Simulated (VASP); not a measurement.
# PbO in VASP: how settings move the PBE single point

The PBE single point of PbO, CsCl type, under +1.9 % equal strain in all directions is repeated with altered inputs. Which of them can be trusted? This is a trial cell built on a prototype, not taken from a measured structure, and it needn't be the compound's ground state.

Program: VASP 6.6.1. PAW datasets, plane waves. The cell comes from a prototype generator: it can be a known phase or a hypothetical one. Spin polarisation is off.

### Step 1. The cell

The cell comes from an earlier relaxation with r2SCAN in another program.

Space group Pm-3m (No. 221), cubic; a = 3.239 Å in the conventional setting, 16.98 Å³ an atom. Pb has 8 O at 2.80 Å; O has 8 Pb at 2.80 Å.

As a file:

```cif
data_structure
_symmetry_space_group_name_H-M 'P 1'
_symmetry_Int_Tables_number 1
_cell_length_a 3.2385
_cell_length_b 3.2385
_cell_length_c 3.2385
_cell_angle_alpha 90.000
_cell_angle_beta 90.000
_cell_angle_gamma 90.000
_cell_volume 33.97
loop_
_atom_site_label
_atom_site_type_symbol
_atom_site_fract_x
_atom_site_fract_y
_atom_site_fract_z
_atom_site_occupancy
Pb1 Pb 0.00000 0.00000 0.00000 1
O1 O 0.50000 0.50000 0.50000 1
```

### Step 2. The reference run

INCAR reads:

```
ENCUT = 520.000000
SIGMA = 0.020000
EDIFF = 1.00e-07
GGA = PE
PREC = Accurate
IBRION = -1
ISIF = 2
ISMEAR = -1
NBANDS = 17
NELM = 120
NSW = 0
LASPH = .TRUE.
LCHARG = .FALSE.
LWAVE = .FALSE.
LREAL = .FALSE.
```

KPOINTS reads:

```
KPOINTS created by Atomic Simulation Environment
0
Gamma
8 8 8
0 0 0
```

POSCAR reads:

```
Pb O
 1.0000000000000000
     3.2385079609999998    0.0000000000000000    0.0000000000000000
     0.0000000000000000    3.2385079609999998    0.0000000000000000
     0.0000000000000000    0.0000000000000000    3.2385079609999998
 Pb  O
   1   1
Cartesian
  0.0000000000000000  0.0000000000000000  0.0000000000000000
  1.6192539804999999  1.6192539804999999  1.6192539804999999
```

A file KPOINTS_OPT adds named points for the levels; it doesn't enter the self-consistent loop.

Potentials: the recommended PBE PAW datasets, 20 valence electrons.

Command:

```sh
$ mpirun -np 1 vasp_std
```

The closing lines of the self-consistent loop in OSZICAR:

```text
DAV:  13    -0.975012128782E+01    0.18013E-08   -0.94426E-06  1709   0.332E-02    0.360E-03
DAV:  14    -0.975012092864E+01    0.35917E-06   -0.92036E-07  1616   0.106E-02    0.664E-04
DAV:  15    -0.975012092362E+01    0.50236E-08   -0.37918E-08   770   0.192E-03
   1 F= -.97501209E+01 E0= -.97501205E+01  d E =-.844677E-06
```

Run time: 6.2 s. Hardware: 1 MPI rank of Intel Xeon 6975P-C, shared host; peak memory 0.16 GiB.

It gives: energy (σ→0) -9.7501 eV, pressure -2.01 GPa, gap on the mesh 0.37 eV.

### Step 3. Variant 1

Edit INCAR of step 2 so:

```diff
@@ -3,3 +3,2 @@
 EDIFF = 1.00e-07
-GGA = PE
 PREC = Accurate
@@ -15 +14,2 @@
 LREAL = .FALSE.
+METAGGA = M06L
```

KPOINTS reads:

```
KPOINTS created by Atomic Simulation Environment
0
Monkhorst-Pack
8 8 8
0 0 0
```

POSCAR is that of step 2.

Command:

```sh
$ mpirun -np 1 vasp_std
```

Printed to the terminal (iteration lines stand in OSZICAR):

```text
POSCAR found type information on POSCAR PbO
 POSCAR found :  2 types and       2 ions
 -----------------------------------------------------------------------------
|                                                                             |
|                                                                             |
|     You enforced a specific xc type in the INCAR file but a different       |
|     I HOPE YOU KNOW WHAT YOU ARE DOING!                                     |
|                                                                             |
 -----------------------------------------------------------------------------

 LDA part: xc-table for (None), standard interpolation
 POSCAR, INCAR and KPOINTS ok, starting setup
 FFT: planning ... GRIDC
 FFT: planning ... GRID_SOFT
 FFT: planning ... GRID
 WAVECAR not read
 entering main loop
 the old and the new charge density differ
    0.161E+02
 the old and the new charge density differ
    0.872E+01
 -----------------------------------------------------------------------------
|                                                                             |
|           W    W    AA    RRRRR   N    N  II  N    N   GGGG   !!!           |
|           W    W   A  A   R    R  NN   N  II  NN   N  G    G  !!!           |
|           W    W  A    A  R    R  N N  N  II  N N  N  G       !!!           |
|           W WW W  AAAAAA  RRRRR   N  N N  II  N  N N  G  GGG   !            |
|           WW  WW  A    A  R   R   N   NN  II  N   NN  G    G                |
|           W    W  A    A  R    R  N    N  II  N    N   GGGG   !!!           |
|                                                                             |
|     The electronic self-consistency was not achieved in the given           |
|     number of steps (NELM). The forces and other quantities evaluated       |
|     might not be reliable so examine the results carefully. If you find     |
|     spurious results, we suggest increasing NELM, if you were close to      |
|     convergence or switching to a different ALGO or adjusting the           |
|     density mixing parameters otherwise.                                    |
|                                                                             |
 -----------------------------------------------------------------------------
```

OSZICAR:

```text
N       E                     dE             d eps       ncg     rms          rms(c)
DAV:   1    -0.872124104846E+13   -0.87212E+13   -0.83835E+13  1168   0.479E+11
DAV:   2    -0.115664359027E+14   -0.28452E+13   -0.27772E+13  1015   0.274E+12
DAV:   3    -0.116836577748E+14   -0.11722E+12   -0.11446E+12  1308   0.390E+11
DAV:   4    -0.116957525450E+14   -0.12095E+11   -0.11327E+11  1192   0.796E+10
DAV:   5    -0.116976827541E+14   -0.19302E+10   -0.18319E+10  1222   0.255E+10    0.161E+02
DAV:   6     0.360232385152E+03    0.11698E+14   -0.71366E+04  1286   0.120E+03    0.872E+01
DAV:   7    -0.370709314013E+03   -0.73094E+03   -0.77002E+03   981   0.552E+02    0.259E+01
DAV:   8    -0.923566213555E+02    0.27835E+03   -0.88741E+03   714   0.571E+02    0.457E+01
DAV:   9    -0.211223567235E+06   -0.21113E+06   -0.19820E+06  1163   0.265E+03    0.136E+02
DAV:  10     0.408480898911E+03    0.21163E+06   -0.45338E+04   888   0.165E+03    0.615E+01
[... 100 lines left out ...]
DAV: 111    -0.451218970037E+05   -0.45276E+05   -0.44676E+05  1262   0.128E+03    0.105E+02
DAV: 112     0.319107124980E+03    0.45441E+05   -0.45795E+04  1035   0.162E+03    0.696E+01
DAV: 113    -0.102090910042E+03   -0.42120E+03   -0.41429E+03   859   0.717E+02    0.610E+01
DAV: 114    -0.416048191843E+05   -0.41503E+05   -0.39611E+05  1270   0.110E+03    0.120E+02
DAV: 115     0.265745894550E+03    0.41871E+05   -0.46763E+04   910   0.157E+03    0.799E+01
DAV: 116    -0.254411283380E+05   -0.25707E+05   -0.25163E+05  1336   0.977E+02    0.105E+02
DAV: 117     0.178424374569E+03    0.25620E+05   -0.49188E+04  1022   0.141E+03    0.740E+01
DAV: 118    -0.430394282465E+05   -0.43218E+05   -0.42723E+05  1193   0.119E+03    0.106E+02
DAV: 119     0.283965812928E+03    0.43323E+05   -0.45852E+04   992   0.160E+03    0.744E+01
DAV: 120    -0.136332595358E+03   -0.42030E+03   -0.45755E+03   861   0.749E+02
   1 F= -.13633260E+03 E0= -.13633198E+03  d E =-.123690E-02
```

From OUTCAR:

```text
k-points           NKPTS =     20   k-points in BZ     NKDIM =     20   number of bands    NBANDS=     17

   NELECT =      20.0000    total number of electrons

   dimension x,y,z NGX =    24 NGY =   24 NGZ =   24
   dimension x,y,z NGXF=    48 NGYF=   48 NGZF=   48

  energy-cutoff  :      520.00
  volume of cell :       33.97
      direct lattice vectors                 reciprocal lattice vectors
     3.238507961  0.000000000  0.000000000     0.308784172  0.000000000  0.000000000
     0.000000000  3.238507961  0.000000000     0.000000000  0.308784172  0.000000000
     0.000000000  0.000000000  3.238507961     0.000000000  0.000000000  0.308784172

 k-points in reciprocal lattice and weights: KPOINTS created by Atomic Simulation Env
   0.06250000  0.06250000  0.06250000       0.016
   0.18750000  0.06250000  0.06250000       0.047
   0.31250000  0.06250000  0.06250000       0.047
   0.43750000  0.06250000  0.06250000       0.047
   0.18750000  0.18750000  0.06250000       0.047
   0.31250000  0.18750000  0.06250000       0.094
   0.43750000  0.18750000  0.06250000       0.094
   0.31250000  0.31250000  0.06250000       0.047
[... 12 more k-points ...]

 E-fermi :  13.1099

 k-point     1 :       0.0625    0.0625    0.0625
  band No.  band energies     occupation
      1     -36.7755      2.00000
      2     -36.4722      2.00000
      3     -34.0474      2.00000
      4     -33.3041      2.00000
      5     -29.8223      2.00000
      6     -25.0250      2.00000
      7     -12.9686      2.00000
      8       2.1477      2.00000
      9       8.5768      2.00000
     10      12.8435      2.00000
     11      15.4387      0.00000
     12      17.6895      0.00000
     13      18.7033      0.00000
     14      19.9154      0.00000
     15      22.3832      0.00000
     16      26.0758      0.00000
     17      42.1890      0.00000

 k-point     2 :       0.1875    0.0625    0.0625
  band No.  band energies     occupation
      1     -36.9163      2.00000
      2     -36.7929      2.00000
      3     -36.4321      2.00000
      4     -36.3511      2.00000
      5     -34.6686      2.00000
      6      -3.3020      2.00000
      7       2.4021      2.00000
      8       5.5129      2.00000
      9       7.9973      2.00000
     10       9.4741      2.00000
     11      11.9909      2.00000
     12      15.7378      0.00000
     13      17.7528      0.00000
     14      19.1219      0.00000
     15      19.5280      0.00000
     16      25.1519      0.00000
     17      26.2266      0.00000

[... the tables of k-points 3 to 20 left out ...]

  Total     -127.8516219   -127.8516219   -127.8516219      0.0000000     -0.0000000      0.0000000
  in kB    -6030.8970824  -6030.8970824  -6030.8970824      0.0000000     -0.0000000      0.0000000
  external PRESSURE =   -6030.8970824 kB  Pullay stress =       0.0000000 kB

 POSITION                                       TOTAL-FORCE (eV/Angst)
 -----------------------------------------------------------------------------------
      0.00000      0.00000      0.00000         0.000000      0.000000      0.000000
      1.61925      1.61925      1.61925         0.000000      0.000000      0.000000
 -----------------------------------------------------------------------------------
    total drift:                                0.000000     -0.000000     -0.000000

  FREE ENERGIE OF THE ION-ELECTRON SYSTEM (eV)
  ---------------------------------------------------
  free  energy   TOTEN  =      -136.3325953585 eV

  energy  without entropy=     -136.3313584567  energy(sigma->0) =     -136.33197691
```

It took 2.2 min on 1 MPI rank of Intel Xeon 6975P-C, shared host; peak memory 0.15 GiB.

Changed: METAGGA = M06L, shifted mesh. The run ends without meeting its criterion. The functional is now M06-L, on datasets made with PBE.

### Step 4. Variant 2

Edit INCAR of step 2 so:

```diff
@@ -3,4 +3,2 @@
 EDIFF = 1.00e-07
-GGA = PE
-PREC = Accurate
 IBRION = -1
@@ -15 +13,3 @@
 LREAL = .FALSE.
+METAGGA = RSCAN
+PREC = Low
```

KPOINTS is that of step 2.

POSCAR is that of step 2.

Command:

```sh
$ mpirun -np 1 vasp_std
```

Printed to the terminal (iteration lines stand in OSZICAR):

```text
POSCAR found type information on POSCAR PbO
 POSCAR found :  2 types and       2 ions
 -----------------------------------------------------------------------------
|                                                                             |
|                                                                             |
|     You enforced a specific xc type in the INCAR file but a different       |
|     I HOPE YOU KNOW WHAT YOU ARE DOING!                                     |
|                                                                             |
 -----------------------------------------------------------------------------

 LDA part: xc-table for (None), standard interpolation
 POSCAR, INCAR and KPOINTS ok, starting setup
 FFT: planning ... GRIDC
 FFT: planning ... GRID_SOFT
 FFT: planning ... GRID
 WAVECAR not read
 entering main loop
```

OSZICAR:

```text
N       E                     dE             d eps       ncg     rms          rms(c)
DAV:   1     0.705274424082E+02    0.70527E+02   -0.10682E+04  1214   0.147E+03
DAV:   2    -0.103297621603E+03   -0.17383E+03   -0.16617E+03  1280   0.358E+02
DAV:   3    -0.115424365897E+03   -0.12127E+02   -0.12050E+02  1442   0.103E+02
DAV:   4    -0.115662945703E+03   -0.23858E+00   -0.23843E+00  1516   0.147E+01
DAV:   5    -0.115670548935E+03   -0.76032E-02   -0.76027E-02  1630   0.256E+00    0.800E+00
DAV:   6    -0.108030696168E+03    0.76399E+01   -0.99626E+00  1592   0.384E+01    0.371E+00
DAV:   7    -0.108052927303E+03   -0.22231E-01   -0.93714E-01  1328   0.980E+00    0.159E+00
DAV:   8    -0.108061249577E+03   -0.83223E-02   -0.35108E-01  1329   0.701E+00    0.109E+00
DAV:   9    -0.108041966829E+03    0.19283E-01   -0.35101E-02  1474   0.253E+00    0.243E-01
DAV:  10    -0.108042243964E+03   -0.27713E-03   -0.43905E-03  1575   0.978E-01    0.164E-01
DAV:  11    -0.108042043389E+03    0.20057E-03   -0.12043E-03  1489   0.544E-01    0.202E-02
DAV:  12    -0.108042034888E+03    0.85012E-05   -0.37248E-05  1580   0.535E-02    0.417E-03
DAV:  13    -0.108042035170E+03   -0.28178E-06   -0.23789E-06  1528   0.141E-02    0.261E-03
DAV:  14    -0.108042033961E+03    0.12084E-05   -0.50757E-07  1360   0.535E-03    0.797E-04
DAV:  15    -0.108042033635E+03    0.32665E-06   -0.34202E-08   723   0.159E-03    0.209E-04
DAV:  16    -0.108042033644E+03   -0.95552E-08   -0.65001E-09   673   0.698E-04
   1 F= -.10804203E+03 E0= -.10804203E+03  d E =-.783636E-06
```

OUTCAR, selected sections:

```text
k-points           NKPTS =     35   k-points in BZ     NKDIM =     35   number of bands    NBANDS=     17

   NELECT =      20.0000    total number of electrons

   dimension x,y,z NGX =    18 NGY =   18 NGZ =   18
   dimension x,y,z NGXF=    20 NGYF=   20 NGZF=   20

  energy-cutoff  :      520.00
  volume of cell :       33.97
      direct lattice vectors                 reciprocal lattice vectors
     3.238507961  0.000000000  0.000000000     0.308784172  0.000000000  0.000000000
     0.000000000  3.238507961  0.000000000     0.000000000  0.308784172  0.000000000
     0.000000000  0.000000000  3.238507961     0.000000000  0.000000000  0.308784172

 k-points in reciprocal lattice and weights: KPOINTS created by Atomic Simulation Env
   0.00000000  0.00000000  0.00000000       0.002
   0.12500000  0.00000000  0.00000000       0.012
   0.25000000  0.00000000  0.00000000       0.012
   0.37500000  0.00000000  0.00000000       0.012
   0.50000000  0.00000000  0.00000000       0.006
   0.12500000  0.12500000  0.00000000       0.023
   0.25000000  0.12500000  0.00000000       0.047
   0.37500000  0.12500000  0.00000000       0.047
[... 27 more k-points ...]

 E-fermi :   6.3945

 k-point     1 :       0.0000    0.0000    0.0000
  band No.  band energies     occupation
      1     -11.5385      2.00000
      2     -11.2052      2.00000
      3     -11.2052      2.00000
      4     -10.5935      2.00000
      5     -10.5935      2.00000
      6     -10.5935      2.00000
      7      -2.2037      2.00000
      8       4.6335      2.00000
      9       4.6335      2.00000
     10       4.6335      2.00000
     11      15.0141      0.00000
     12      15.0141      0.00000
     13      15.0141      0.00000
     14      16.5637      0.00000
     15      16.5637      0.00000
     16      23.6125      0.00000
     17      25.8895      0.00000

 k-point     2 :       0.1250    0.0000    0.0000
  band No.  band energies     occupation
      1     -11.4597      2.00000
      2     -11.2011      2.00000
      3     -11.1433      2.00000
      4     -10.6171      2.00000
      5     -10.6171      2.00000
      6     -10.5915      2.00000
      7      -2.2808      2.00000
      8       4.6545      2.00000
      9       4.7360      2.00000
     10       4.7360      2.00000
     11      12.9688      0.00000
     12      14.9368      0.00000
     13      14.9368      0.00000
     14      16.6920      0.00000
     15      18.2583      0.00000
     16      24.4913      0.00000
     17      24.5920      0.00000

[... the tables of k-points 3 to 35 left out ...]

  Total       -1.1244413     -1.1244413     -1.1244413     -0.0000000      0.0000000      0.0000000
  in kB      -53.0410925    -53.0410925    -53.0410925     -0.0000000      0.0000000      0.0000000
  external PRESSURE =     -53.0410925 kB  Pullay stress =       0.0000000 kB

 POSITION                                       TOTAL-FORCE (eV/Angst)
 -----------------------------------------------------------------------------------
      0.00000      0.00000      0.00000         0.000000      0.000000      0.000000
      1.61925      1.61925      1.61925         0.000000      0.000000      0.000000
 -----------------------------------------------------------------------------------
    total drift:                                0.000000      0.000000      0.000000

  FREE ENERGIE OF THE ION-ELECTRON SYSTEM (eV)
  ---------------------------------------------------
  free  energy   TOTEN  =      -108.0420336442 eV

  energy  without entropy=     -108.0420328606  energy(sigma->0) =     -108.04203325
```

Run time: 17 s. Hardware: 1 MPI rank of Intel Xeon 6975P-C, shared host; peak memory 0.12 GiB.

Changed: METAGGA = RSCAN, PREC = Low. VASP runs to the end. Its total energy is on another scale than the reference's; the pressure goes from -2.0 to -5.3 GPa. The functional is now rSCAN, on datasets made with PBE. These settings are too coarse to quote the result as the crystal's.

(Continued in part 2 of 2.)
